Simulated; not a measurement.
**Two states of EuMg$_{2}$**

```xyz
12
Lattice="3.1726 5.5758 0.2157 -2.9814 5.4654 0.0949 0.1953 0.2900 10.3654" Properties=species:S:1:pos:R:3 pbc="T T T"
Eu    0.0612    3.8053    0.8777
Eu    0.2083    7.6105    5.9769
Eu    0.1448    4.0031    4.6442
Eu    0.3638    7.7840    9.8669
Mg    0.2434    0.4128   10.3142
Mg   -2.7843    5.5341    5.3802
Mg    0.1167    9.3790    2.7769
Mg   -1.4160    4.9060    7.7972
Mg   -1.4641    6.3662    2.6992
Mg    0.2921    2.0350    7.8855
Mg    1.8242    6.3653    2.8458
Mg    1.7797    4.6469    7.9868
```

The numbers come from plane-wave PAW DFT: PBE, with U_eff = 5.94 eV on Eu f (all-electron-ortho-atomic projectors), 420 eV, 4×4×2 (shifted by 0, 0.5, 0.5 steps) k points, fermi-dirac occupations (width 0.1 eV). Nothing was relaxed.

State A: Eu1 up, Eu2 up, Eu3 up, Eu4 up (collinear spin). State B: Eu1 up, Eu2 down, Eu3 up, Eu4 down (collinear spin).

Q: Compare the two self-consistent states.

A: State A is lower by 1.3 meV an atom at zero smearing. So small a gap isn't resolved on this mesh where a state is a metal.

```
state  free energy (meV/atom)  largest moment in a small sphere (μB)  net moment (μB/cell)  gap on mesh (eV)  pressure (GPa)  largest force (eV/Å)
    A                     0.0                                   7.05                 29.81             metal             1.5                  1.22
    B                     1.5                                   7.03                  0.00             metal             1.5                  1.22
```

Origin: a strained cell with displaced atoms, so it need not be a known compound. Caveats: the k mesh is coarse if the cell is a metal.

Time and hardware: of two timed runs behind this (inputs of 12 atoms), the shorter needed 1.8 min of wall time and the longer 1.9 min, on 2 threads (processor not recorded). The program was a development build.
